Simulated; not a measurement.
**InAgO2, single run**

input.yaml:

```yaml
crystal:
  lattice:
    - [1.674759, 2.900765, 0.0]
    - [-1.674759, 2.900765, 0.0]
    - [0.0, 0.0, 12.579751]
  atoms:
    - { symbol: O, position: [0.3333, 0.3334, 0.0841] }
    - { symbol: O, position: [0.6666, 0.6667, 0.5841] }
    - { symbol: O, position: [0.3333, 0.3334, 0.4159] }
    - { symbol: O, position: [0.6667, 0.6667, 0.9159] }
    - { symbol: Ag, position: [0.3333, 0.3334, 0.25] }
    - { symbol: Ag, position: [0.6666, 0.6667, 0.75] }
    - { symbol: In, position: [0.0, 0.0, 0.0] }
    - { symbol: In, position: [0.0, 0.0, 0.5] }
  symmetry: { tolerance: 0.0003 }
kpoints:
  mp_grid: { grid: [6, 6, 2], shift: [0, 0, 0] }
magnetization:
  noncollinear: true
  spin_orbit: true
scf:
  occupations: { method: fermi_dirac }
hamiltonian:
  pseudopotentials: { kind: paw_fr }
  xc: pbe
basis:
  ecutwfc: 420
output:
  forces: true
  stress: true
  eigenvalues: true
```

The command:

```bash
dft run input.yaml --threads 1 --pin off --max-ram 2560MiB --backend cpu --events-out ev --progress --plain --runs-dir out
```

Origin of the cell: a known structure type with other elements, at an estimated volume, so it need not be a known compound.

The smearing width isn't typed, so it takes its default of 0.1 eV.

Output (shortened):

```
Warning: the atoms were moved onto the symmetric positions of the space group found under crystal.symmetry.tolerance 3.0e-4 (fractional; no operation is sought that the atoms, as they stand i […]
Pseudopotentials: kind: paw_fr
Pseudopotential: O, paw_fr, valence charge 6, recommended cutoff 420 eV (normal), O.paw#standard-fr
Pseudopotential: Ag, paw_fr, valence charge 19, recommended cutoff 420 eV (normal), Ag.paw#standard-fr
Pseudopotential: In, paw_fr, valence charge 13, recommended cutoff 420 eV (normal), In.paw#standard-fr
Functional definition: PBE
  exchange = pbe_x(kappa = kappa, mu = beta*pi^2/3)
  correlation = pbe_c(beta = beta)
non-collinear run that drives no moment, with spin-orbit: no starting moment large enough to seed its density (crystal.atoms[].spin), no starting occupations that ask for one, no magnetisatio […]
Crystal: 8 atoms, lattice volume = 122.227 Å³
Basis set: ecut = 420 eV, 2419 PW (Γ), exchange–correlation on 48×48×180 points (8 copies of the dense FFT grid, shifted against one another)
Bands: 106, of which v1, the nominal top of the filled ones, is band 88 counted from 1 (87 counted from 0)
[… 10 lines left out …]
Initial density: superposition of atomic densities (chi_scale 0.1, normalization cell, long waves kept (reshape's long-wave potential 0.50 eV rms))
Functional: x = pbe(κ = 0.804, μ = 0.219515), c = pbe(β = 0.066725)
SCF iter   1: F=—  HF=-28654.455856 eV  Δρ=6.20e-2  dr2=4.32e0  dr2_m=0.00e0 (ungated)  |M|=0.00e0 ∫|m|=0.00e0 μB  defer=26
SCF iter   2: F=—  HF=-28653.801049 eV  Δρ=3.77e-2  dr2=1.69e0  dr2_m=0.00e0 (ungated)  |M|=0.00e0 ∫|m|=0.00e0 μB  defer=128
SCF iter   3: F=—  HF=-28653.472988 eV  Δρ=1.17e-2  dr2=2.06e-1  dr2_m=0.00e0 (ungated)  |M|=0.00e0 ∫|m|=0.00e0 μB  defer=138
SCF iter   4: F=—  HF=-28653.443472 eV  Δρ=3.28e-3  dr2=1.92e-2  dr2_m=0.00e0 (ungated)  |M|=0.00e0 ∫|m|=0.00e0 μB  defer=138
SCF iter   5: F=—  HF=-28653.445762 eV  Δρ=1.76e-3  dr2=4.28e-3  dr2_m=0.00e0 (ungated)  |M|=0.00e0 ∫|m|=0.00e0 μB  defer=138
SCF iter   6: F=—  HF=-28653.446419 eV  Δρ=4.35e-4  dr2=2.09e-4  dr2_m=0.00e0 (ungated)  |M|=0.00e0 ∫|m|=0.00e0 μB  defer=138
SCF iter   7: F=—  HF=-28653.446577 eV  Δρ=9.99e-5  dr2=1.24e-5  dr2_m=0.00e0 (ungated)  |M|=0.00e0 ∫|m|=0.00e0 μB  defer=138
SCF iter   8: F=—  HF=-28653.446483 eV  Δρ=2.19e-5  dr2=5.38e-7  dr2_m=0.00e0 (ungated)  |M|=0.00e0 ∫|m|=0.00e0 μB  defer=138
SCF iter   9: F=-28653.446483 eV  HF=-28653.446483 eV  Δρ=6.62e-6  dr2=4.79e-8  dr2_m=0.00e0 (ungated)  |M|=0.00e0 ∫|m|=0.00e0 μB
SCF 1 converged in 9 iterations: F = -28653.446483 eV  dr2 = 4.79e-8
SCF converged after 9 iterations
Magnetization: |M| = 0.0000 μB,  M = (+0.0000, +0.0000, +0.0000) μB
Absolute magnetization: 0.0000 μB (∫|m|)
  site 0: m = (+0.0000, +0.0000, +0.0000) μB, |m| = 0.0000 μB  (R = 0.86 Å)
  site 1: m = (+0.0000, +0.0000, +0.0000) μB, |m| = 0.0000 μB  (R = 0.86 Å)
  site 2: m = (+0.0000, +0.0000, +0.0000) μB, |m| = 0.0000 μB  (R = 0.86 Å)
  site 3: m = (+0.0000, +0.0000, +0.0000) μB, |m| = 0.0000 μB  (R = 0.86 Å)
  site 4: m = (+0.0000, +0.0000, +0.0000) μB, |m| = 0.0000 μB  (R = 0.86 Å)
  site 5: m = (+0.0000, +0.0000, +0.0000) μB, |m| = 0.0000 μB  (R = 0.86 Å)
  site 6: m = (+0.0000, +0.0000, +0.0000) μB, |m| = 0.0000 μB  (R = 0.91 Å)
  site 7: m = (+0.0000, +0.0000, +0.0000) μB, |m| = 0.0000 μB  (R = 0.91 Å)
Free energy (F): -28653.446483 eV
Harris-Foulkes:  -28653.446483 eV  (|F-HF|=5.61e-9)
Internal energy: -28653.436114 eV  (E = F + TS)
E sigma→0 (E₀):  -28653.441299 eV
Entropy (-TS):   -0.010369 eV (-1.296 meV/atom)
Fermi energy:    9.642652 eV
--- Per-component energies (eV) ---
  E_band       = -713.435038
  E_kinetic    = 2241.447259
  E_local      = -9058.150552  (includes V_loc(G=0)·N_el)
  E_nonlocal   = 1094.877450
  E_hartree    = 3818.104512
  E_xc         = -1088.932160
  E_vxc        = -1036.903719  (∫ρ·V_xc dr)
  E_paw        = -16766.291412  (= ΣΔE_a)
  E_vpaw       = -1590.910524  (= ΣTr[D̂ρ^β])
  E_aug_tail   = 0.010202  (compensation charges beyond the density's cutoff)
  E_ewald      = -8894.501413
  E_smearing   = -0.010369  (= −TS)
  Σ components = -28653.446483   (vs F -28653.446483, Δ=0.00e0)
--- Forces (eV/Å), atoms counted from 1 ---
  atom   1  O      0.000000    -0.000000     0.086223
  atom   2  O     -0.000000     0.000000     0.086223
  atom   3  O      0.000000    -0.000000    -0.086223
  atom   4  O     -0.000000     0.000000    -0.086223
  atom   5  Ag     0.000000    -0.000000     0.000000
  atom   6  Ag     0.000000     0.000000     0.000000
  atom   7  In     0.000000     0.000000     0.000000
  atom   8  In     0.000000     0.000000     0.000000
  max |Σ_I F_I| component: 2.31e-17 eV/Å
--- Stress (GPa, compression-positive) ---
        0.251640       0.000000       0.000000
        0.000000       0.251640       0.000000
        0.000000       0.000000       2.423870
  P = ⅓ Tr σ = 0.9757 GPa (9.757 kbar)
```

Caveats: the k mesh is coarse if the cell is a metal.

Time: 22 s of wall time on 1 CPU thread(s) of a shared host, from the program's own first density.
